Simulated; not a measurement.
An ordered 4-atom cell of CdSnAs2 on the wurtzite lattice (P3m1) at its r2SCAN geometry, run in a plane-wave code at 2 levels of theory. Values at 0 K without nuclear motion; spin polarisation is off, and the phase may be a hypothetical one.

The LDA input:
```yaml
crystal:
  lattice:
    - [4.3300968893, 0.0, 0.0]
    - [-2.1650484447, 3.749973907, 0.0]
    - [0.0, 0.0, 7.0758533358]
  atoms:
    - { symbol: Cd, position: [0.3333333333, 0.6666666667, -0.0249435548] }
    - { symbol: Sn, position: [0.6666666667, 0.3333333333, 0.5226451776] }
    - { symbol: As, position: [0.3333333333, 0.6666666667, 0.3675737459] }
    - { symbol: As, position: [0.6666666667, 0.3333333333, 0.8847246312] }
kpoints:
  mp_grid: { grid: [12, 12, 4] }
  band_path:
    path:
      - [0.0, 0.0, 0.0]
      - [0.5, 0.0, 0.0]
      - [0.3333333333, 0.3333333333, 0.0]
      - [0.0, 0.0, 0.5]
      - [0.5, 0.0, 0.5]
      - [0.3333333333, 0.3333333333, 0.5]
      - [0.05, 0.0, 0.5]
    npoints: 1
hamiltonian:
  xc: lda
scf:
  occupations: { method: fermi_dirac, width: 0.02 }
  n_extra_bands: 5
output:
  forces: true
  stress: true
  eigenvalues: true
```

Main results, then, where recorded, the levels near the gap in eV from the Fermi energy (columns number the bands from 0), one row a point of the path (Γ, M, K, A, L, H, A–L (0.10)):
```
Crystal: 4 atoms, lattice volume = 114.896 Å³
Symmetry: 6 space group operations
Space group: P3m1 (ITA 156)
```
```
Basis set: ecut = 420 eV, 2249 PW (Γ)
k-points: 69 of 576 (time reversal used)
SCF 1 converged in 7 iterations: F = -23544.742537 eV  dr2 = 3.93e-8
Free energy (F): -23544.742537 eV
Internal energy: -23544.740956 eV  (E = F + TS)
E sigma→0 (E₀):  -23544.741747 eV
Entropy (-TS):   -0.001582 eV (-0.395 meV/atom)
Fermi energy:    7.925559 eV
--- Forces (eV/Å), atoms counted from 1 ---
  atom   1  Cd      0.00000      0.00000      0.00559
  atom   2  Sn      0.00000      0.00000    -0.08747
  atom   3  As      0.00000      0.00000    -0.13146
  atom   4  As      0.00000      0.00000      0.21329
--- Stress (GPa, compression-positive) ---
       -2.555331       0.000000       0.000000
        0.000000      -2.555331       0.000000
        0.000000       0.000000      -2.149273
  P = ⅓ Tr σ = -2.4200 GPa (-24.200 kbar)
```
```tsv
band_29	band_30	band_31	band_32	band_33	band_34
-1.618	-0.491	0.237	0.237	0.914	2.440
-2.954	-2.341	-0.888	0.311	2.409	3.032
-3.101	-2.765	-2.189	1.878	2.424	4.116
-1.659	-0.343	-0.025	-0.025	1.895	2.628
-2.686	-1.753	-1.263	0.239	1.049	2.933
-2.696	-2.294	-1.321	1.099	1.862	3.114
-1.699	-0.229	-0.110	-0.061	2.051	2.573
```

With LDA the bands overlap by 0.30 eV (counted from 1, band 32 peaks at Γ and band 33 bottoms out at A–L (0.10 of the way from A)): no gap.

Q: In the first input these blocks are replaced (the band path and keys that only write files left aside):
```yaml
hamiltonian:
  xc: r2scan
```
What comes out?

A:
```
Basis set: ecut = 500 eV, 2875 PW (Γ)
k-points: 69 of 576 (time reversal used)
SCF 1 converged in 7 iterations: F = -24036.460947 eV  dr2 = 3.14e-8
Free energy (F): -24036.460947 eV
Internal energy: -24036.460375 eV  (E = F + TS)
E sigma→0 (E₀):  -24036.460661 eV
Entropy (-TS):   -0.000573 eV (-0.143 meV/atom)
Fermi energy:    8.180678 eV
--- Forces (eV/Å), atoms counted from 1 ---
  atom   1  Cd      0.00000      0.00000    -0.00978
  atom   2  Sn      0.00000      0.00000      0.06867
  atom   3  As      0.00000      0.00000    -0.06569
  atom   4  As      0.00000      0.00000      0.00677
--- Stress (GPa, compression-positive) ---
       -0.041176       0.000000       0.000000
        0.000000      -0.041176       0.000000
        0.000000       0.000000      -0.004414
  P = ⅓ Tr σ = -0.0289 GPa (-0.289 kbar)
```
```tsv
band_29	band_30	band_31	band_32	band_33	band_34
-1.392	-0.652	0.145	0.145	1.409	2.561
-3.262	-2.530	-0.999	0.428	2.709	3.309
-3.315	-2.987	-2.323	2.016	2.609	4.461
-1.940	-0.227	-0.105	-0.105	2.408	2.733
-2.880	-1.927	-1.365	0.348	1.292	3.223
-2.812	-2.508	-1.512	1.303	2.210	3.289
-1.980	-0.272	-0.141	-0.024	2.487	2.748
```
r2SCAN gives no gap: the lowest nominally empty band dips 0.25 eV below the top of the last filled one (its bottom at A, the top at Γ), so the cell is a metal or semimetal at this level. The mean stress is close to zero (-0.03 GPa).

Totals of different functionals can't be compared.

Spin-orbit coupling is left out, which matters wherever the heavy atoms make up the band edges.

Cost: 5 timed runs behind this (inputs of 4 atoms) took 31 s to 1.7 min of wall time each (median 57 s), on 2 threads of Intel Xeon at 2.5 GHz (Skylake/Cascade Lake). For example: LDA single point, 31 s; r2SCAN single point, 57 s; r2SCAN relaxation, 1.7 min. Launch command: `dft run input.yaml --threads 2 --pin off --max-ram 2211MiB --backend cpu --events-out ev --progress --plain --runs-dir out`. Each time covers all that its run computed. The hosts were shared, so the times are rough. The program was a development build.
